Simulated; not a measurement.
Input

```yaml
crystal:
  lattice:
    - [0.0, 2.8566727261, 2.8566727261]
    - [2.8566727261, 0.0, 2.8566727261]
    - [2.8566727261, 2.8566727261, 0.0]
  atoms:
    - { symbol: W, position: [0.125, 0.125, 0.125] }
    - { symbol: W, position: [0.875, 0.875, 0.875] }
hamiltonian:
  xc: r2scan
  pseudopotentials:
    kind: paw
    paw:
      W: "pseudopotentials/W.paw"
basis:
  ecutwfc: 500
  fft_grid_basis: typed
kpoints:
  mp_grid: { grid: [11, 11, 11], shift: [0, 0, 0] }
magnetization:
  spin_polarized: false
scf:
  occupations: { method: fermi_dirac, width: 0.1 }
  lower_state_search: "off"
output:
  stress: true
  write_density: true
  write_potential: true
  elf: true
  volumetric_format: npy
```

Terminal output

```
Engine: dft, x86_64-unknown-linux-gnu
Pseudopotentials: kind: paw
Pseudopotential: W, paw, valence charge 14, recommended cutoff 500 eV (meta_gga) 
Functional definition: r2SCAN
  parameter k0 = 0.174
  parameter k1 = 0.065
  parameter a1 = 4.9479
  exchange = r2scan_x(k0 = k0, k1 = k1, a1 = a1)
  correlation = r2scan_c
Crystal: 2 atoms, lattice volume = 46.624 Å³
Basis set: ecut = 500 eV, 1243 PW (Γ), exchange–correlation on 120×120×120 points (64 copies of the dense FFT grid, shifted against one another)
Bands: 18, of which v1, the nominal top of the filled ones, is band 14 counted from 1 (13 counted from 0)
Symmetry: 48 space group operations
Space group: Fd-3m (ITA 227), of the structure as read, at distance tolerance 3.6e-5 Å
k-points: 56 of 1331
Non-local potential: W, projectors of the file, l = 0: 3, l = 1: 2, l = 2: 2, l = 3: 1
PAW form: soft (Blöchl's): semilocal exchange-correlation on the pseudo side does not see the compensation charge
PAW frozen core: W, regenerated for the run's functional (the file was generated under x = pbe(κ = 0.804, μ = 0.2195149727645171), c = pbe(β = 0.06672455060314922))
PAW one-centre angular grid: W, 590 points (default); XC on 160 Gauss nodes
Initial density: superposition of atomic densities (neutral atoms: chi_scale 0, normalization atom), corrected by the library's trained network
Initial wavefunctions: pseudopotential atomic-orbital guess
Functional: x = r2scan, c = r2scan; τ floored in thin density (d = 2e-4 eV/Å³)
SCF iter   1: F=-20788.926482 eV  HF=-20788.899661 eV  |F-HF|=2.68e-2  |Δ(HF+E_count)|=         —  Δρ=7.35e-3  dr2=2.26e-2  dr2_τ=6.78e-2  ethr=1.77e-3  ⟨swp⟩=5.1  Hψ=5173  notcnv=0
SCF iter   2: F=-20788.930331 eV  HF=-20788.933477 eV  |F-HF|=3.15e-3  |Δ(HF+E_count)|=   3.38e-2  Δρ=4.58e-3  dr2=9.54e-3  dr2_τ=2.58e-4  ethr=8.07e-5  ⟨swp⟩=1.7  Hψ=1846  notcnv=0
SCF iter   3: F=-20788.932554 eV  HF=-20788.932274 eV  |F-HF|=2.80e-4  |Δ(HF+E_count)|=   1.20e-3  Δρ=8.77e-4  dr2=1.80e-4  dr2_τ=1.04e-4  ethr=3.41e-5  ⟨swp⟩=2.0  Hψ=1579  notcnv=0
SCF iter   4: F=-20788.932587 eV  HF=-20788.932520 eV  |F-HF|=6.64e-5  |Δ(HF+E_count)|=   2.47e-4  Δρ=4.45e-4  dr2=7.14e-5  dr2_τ=4.41e-6  ethr=6.43e-7  ⟨swp⟩=2.7  Hψ=2085  notcnv=0
SCF iter   5: F=-20788.932603 eV  HF=-20788.932597 eV  |F-HF|=5.80e-6  |Δ(HF+E_count)|=   7.71e-5  Δρ=1.30e-4  dr2=6.02e-6  dr2_τ=1.53e-6  ethr=2.55e-7  ⟨swp⟩=2.0  Hψ=1354  notcnv=0
SCF iter   6: F=-20788.932604 eV  HF=-20788.932604 eV  |F-HF|=2.72e-7  |Δ(HF+E_count)|=   6.53e-6  Δρ=2.34e-5  dr2=2.55e-7  dr2_τ=1.81e-8  ethr=2.15e-8  ⟨swp⟩=2.1  Hψ=1384  notcnv=0
SCF iter   7: F=-20788.932604 eV  HF=-20788.932604 eV  |F-HF|=1.63e-8  |Δ(HF+E_count)|=   3.22e-7  Δρ=4.85e-6  dr2=8.62e-9  dr2_τ=6.44e-10  ethr=3.57e-10  ⟨swp⟩=9.9  Hψ=6928  notcnv=0
SCF 1 converged in 7 iterations: F = -20788.932604 eV  dr2 = 8.62e-9
SCF converged after 7 iterations
Free energy (F): -20788.932604 eV
Harris-Foulkes:  -20788.932604 eV  (|F-HF|=1.63e-8)
Internal energy: -20788.847389 eV  (E = F + TS)
E sigma→0 (E₀):  -20788.889997 eV
Entropy (-TS):   -0.085215 eV (-42.607 meV/atom)
Fermi energy:    13.312298 eV
--- Per-component energies (eV) ---
  E_band       = -410.354647
  E_kinetic    = 898.240441
  E_local      = -2146.735882  (includes V_loc(G=0)·N_el)
  E_nonlocal   = 13.801720
  E_hartree    = 789.405443
  E_xc         = -492.998880
  E_vxc        = -513.432830  (∫ρ·V_xc dr)
  E_paw        = -17188.364581  (= ΣΔE_a)
  E_vpaw       = -268.272583  (= ΣTr[D̂ρ^β])
  E_aug_tail   = -0.000108  (compensation charges beyond the density's cutoff)
  E_vtau       = 27.231153  (kinetic-family band-sum trace: ∫τ·v_τ [+ j·A + Jᵃ·Aᵃ] dr)
  E_ewald      = -2661.019646
  E_core_change = -1.175898  (= ΣΔE_core)
  E_smearing   = -0.085215  (= −TS)
  E_closure    = 0.000000  (closes the sum)
  Σ components = -20788.932604   (vs F -20788.932604, Δ=0.00e0)
--- Stress (GPa, compression-positive) ---
        5.539128      -0.000000      -0.000000
        0.000000       5.539128      -0.000000
       -0.000000      -0.000000       5.539128
  P = ⅓ Tr σ = 5.5391 GPa (55.391 kbar)
--- Band table (eV; the first three rows and the last of 56) ---
  k-point 0: bands = ["-61.5399", "-61.1032", "-25.6511", "-25.6511", "-25.6511", "-24.5054", "-24.5054", "-24.5054", "6.7345", "11.2041", "11.2041", "12.0479", "12.0479", "12.0479", "15.0279", "15.0279", "15.0279", "19.2930"]
  k-point 1: bands = ["-61.5334", "-61.1099", "-25.6622", "-25.6622", "-25.6496", "-24.5078", "-24.4933", "-24.4933", "6.8950", "11.1061", "11.1061", "12.0229", "12.2210", "12.2210", "14.7527", "15.0014", "15.0014", "19.2583"]
  k-point 2: bands = ["-61.5150", "-61.1291", "-25.6911", "-25.6911", "-25.6461", "-24.5139", "-24.4620", "-24.4620", "7.3555", "10.9872", "10.9872", "11.9645", "12.4887", "12.4887", "14.0845", "15.0085", "15.0085", "19.1420"]
  k-point 55: bands = ["-61.3442", "-61.3035", "-25.9216", "-25.8919", "-25.1668", "-25.0040", "-24.2481", "-24.2210", "10.0830", "10.2399", "11.3869", "11.6861", "12.8302", "13.6368", "13.6577", "13.8007", "17.5336", "18.0871"]
```

Command:

```sh
dft run input.yaml --threads 1 --pin off --max-ram 3584MiB --backend cpu --events-out ev --progress --plain --runs-dir out
```

On 1 thread of Intel(R) Xeon(R) Platinum 8259CL CPU @ 2.50GHz (Skylake/Cascade Lake) (shared host) this took about 10 s of wall time and 10 s of CPU time.
